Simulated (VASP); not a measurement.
A VASP 6.6.1 single-point calculation on GeSe

INCAR

```
ISIF = 2
NSW = 0
PREC = Accurate
NELM = 100
LREAL = Auto
NELMDL = -8
SIGMA = 0.02
ISMEAR = -1
LCHARG = .FALSE.
IBRION = -1
GGA = PE
LASPH = .TRUE.
EDIFF = 1E-8
NBANDS = 17
LWAVE = .FALSE.
ENCUT = 520
```

KPOINTS

```
KPOINTS created by Atomic Simulation Environment
0
Gamma
8 8 8
0 0 0
```

POSCAR

```
Ge Se
 1.0000000000000000
    -0.0000000000000000    2.8108905654226368    2.8108905654226368
     2.8108905654226368    0.0000000000000000    2.8108905654226368
     2.8108905654226368    2.8108905654226368   -0.0000000000000000
 Ge  Se
   1   1
Cartesian
 -0.0000000000000000 -0.0000000000000000  0.0000000000000000
  2.8108905654226368  2.8108905654226368  2.8108905654226368
```

The recommended PBE PAW datasets give the neutral cell 20 valence electrons.

Command

```
mpirun -np 1 vasp_std
```

OSZICAR

```
N       E                     dE             d eps       ncg     rms          rms(c)
DAV:   1     0.115834164653E+03    0.11583E+03   -0.10142E+04  1087   0.241E+03
DAV:   2     0.533743942983E+01   -0.11050E+03   -0.10652E+03  1066   0.439E+02
DAV:   3    -0.820755709651E+01   -0.13545E+02   -0.13448E+02  1171   0.100E+02
DAV:   4    -0.852959449277E+01   -0.32204E+00   -0.32176E+00  1207   0.155E+01
DAV:   5    -0.853355614917E+01   -0.39617E-02   -0.39614E-02  1218   0.205E+00
DAV:   6    -0.853364902829E+01   -0.92879E-04   -0.92877E-04  1241   0.258E-01
DAV:   7    -0.853365216043E+01   -0.31321E-05   -0.31317E-05  1212   0.493E-02
DAV:   8    -0.853365228579E+01   -0.12536E-06   -0.12612E-06  1263   0.850E-03    0.311E+00
DAV:   9    -0.844042459892E+01    0.93228E-01   -0.24193E-01  1415   0.323E+00    0.189E+00
DAV:  10    -0.844173512670E+01   -0.13105E-02   -0.42708E-02  1095   0.101E+00    0.889E-01
DAV:  11    -0.844363011683E+01   -0.18950E-02   -0.53456E-03  1262   0.851E-01    0.983E-02
DAV:  12    -0.844355596934E+01    0.74147E-04   -0.70439E-04  1386   0.341E-01    0.361E-02
DAV:  13    -0.844358988688E+01   -0.33918E-04   -0.88942E-05  1174   0.651E-02    0.114E-02
DAV:  14    -0.844359141123E+01   -0.15243E-05   -0.20452E-05  1382   0.634E-02    0.235E-03
DAV:  15    -0.844359145642E+01   -0.45191E-07   -0.13464E-06  1286   0.114E-02    0.166E-03
DAV:  16    -0.844359124289E+01    0.21352E-06   -0.12189E-07  1273   0.487E-03    0.583E-04
DAV:  17    -0.844359119421E+01    0.48681E-07   -0.18857E-08   986   0.812E-04    0.177E-04
DAV:  18    -0.844359121432E+01   -0.20106E-07   -0.25045E-09   611   0.656E-04    0.106E-04
DAV:  19    -0.844359122190E+01   -0.75788E-08   -0.30050E-10   561   0.233E-04
   1 F= -.84435912E+01 E0= -.84435408E+01  d E =-.100888E-03
```

Standard output (part)

```
POSCAR found type information on POSCAR GeSe
 POSCAR found :  2 types and       2 ions
|     You have a (more or less) 'small supercell' and for smaller cells       |
|     it is recommended to use the reciprocal-space projection scheme!        |
|     The real-space optimization is not efficient for small cells and it     |
|     is also less accurate ...                                               |
|     Therefore, set LREAL=.FALSE. in the INCAR file.                         |
 LDA part: xc-table for (Slater+PW92), standard interpolation
 POSCAR, INCAR and KPOINTS ok, starting setup
 WAVECAR not read
 entering main loop
```

From OUTCAR

```
k-points           NKPTS =     29   k-points in BZ     NKDIM =     29   number of bands    NBANDS=     17

   NELECT =      20.0000    total number of electrons

   dimension x,y,z NGX =    30 NGY =   30 NGZ =   30
   dimension x,y,z NGXF=    60 NGYF=   60 NGZF=   60

  energy-cutoff  :      520.00
  volume of cell :       44.42
      direct lattice vectors                 reciprocal lattice vectors
     0.000000000  2.810890565  2.810890565    -0.177879568  0.177879568  0.177879568
     2.810890565  0.000000000  2.810890565     0.177879568 -0.177879568  0.177879568
     2.810890565  2.810890565  0.000000000     0.177879568  0.177879568 -0.177879568

 k-points in reciprocal lattice and weights: KPOINTS created by Atomic Simulation Env
   0.00000000  0.00000000  0.00000000       0.002
   0.12500000  0.00000000  0.00000000       0.016
   0.25000000  0.00000000  0.00000000       0.016
   0.37500000  0.00000000  0.00000000       0.016
   0.50000000  0.00000000  0.00000000       0.008
   0.12500000  0.12500000  0.00000000       0.012
   0.25000000  0.12500000  0.00000000       0.047
   0.37500000  0.12500000  0.00000000       0.047
   ...

 E-fermi :   5.3155

 k-point     1 :       0.0000    0.0000    0.0000
  band No.  band energies     occupation
      1     -19.9351      2.00000
      2     -19.9351      2.00000
      3     -19.9323      2.00000
      4     -19.9323      2.00000
      5     -19.9323      2.00000
      6      -9.6773      2.00000
      7      -0.2788      2.00000
      8       2.9059      2.00000
      9       2.9059      2.00000
     10       2.9059      2.00000
     11       9.2914      0.00000
     12       9.2914      0.00000
     13       9.2914      0.00000
     14      11.2158      0.00000
     15      11.2158      0.00000
     16      11.2158      0.00000
     17      13.5930      0.00000

 k-point     2 :       0.1250    0.0000    0.0000
  band No.  band energies     occupation
      1     -19.9353      2.00000
      2     -19.9353      2.00000
      3     -19.9321      2.00000
      4     -19.9317      2.00000
      5     -19.9317      2.00000
      6      -9.5237      2.00000
      7      -1.0174      2.00000
      8       2.9155      2.00000
      9       2.9155      2.00000
     10       3.3862      2.00000
     11       8.4947      0.00000
     12       8.4947      0.00000
     13       8.5357      0.00000
     14      11.2295      0.00000
     15      11.6313      0.00000
     16      11.6313      0.00000
     17      14.7679      0.00000

 k-point     3 :       0.2500    0.0000    0.0000
  band No.  band energies     occupation
      1     -19.9363      2.00000
      2     -19.9363      2.00000
      3     -19.9318      2.00000
      4     -19.9300      2.00000
      5     -19.9300      2.00000
      6      -9.0937      2.00000
      7      -2.4227      2.00000
      8       2.9681      2.00000
      9       2.9681      2.00000
     10       4.1071      2.00000
     11       7.2148      0.00000
     12       7.2148      0.00000
     13       7.2626      0.00000
     14      11.7562      0.00000
     15      12.7826      0.00000
     16      12.7826      0.00000
     17      17.2317      0.00000

 ...

  Total        0.3797112      0.3797112      0.3797112      0.0000000      0.0000000      0.0000000
  in kB       13.6962660     13.6962660     13.6962660      0.0000000      0.0000000      0.0000000
  external PRESSURE =      13.6962660 kB  Pullay stress =       0.0000000 kB

 POSITION                                       TOTAL-FORCE (eV/Angst)
 -----------------------------------------------------------------------------------
      0.00000      0.00000      0.00000        -0.000000      0.000000     -0.000000
      2.81089      2.81089      2.81089         0.000000      0.000000      0.000000
 -----------------------------------------------------------------------------------
    total drift:                               -0.000000      0.000000      0.000000

  FREE ENERGIE OF THE ION-ELECTRON SYSTEM (eV)
  ---------------------------------------------------
  free  energy   TOTEN  =        -8.4435912219 eV

  energy  without entropy=       -8.4434903336  energy(sigma->0) =       -8.44354078
```

It converged. Results: gap between bands v and c on the k mesh 0.13 eV; least direct gap on the k mesh 0.13 eV; pressure 1.4 GPa. Band v is the last that the valence electrons fill when counted band by band, and c is the next.

On sound settings PBE gives a gap of 0.13 eV on its mesh and a pressure of 1.3 GPa for the intended cell.

The run took about 42 s on one core of a shared host (Intel Xeon Platinum 8488C) and held 0.16 GiB at most.
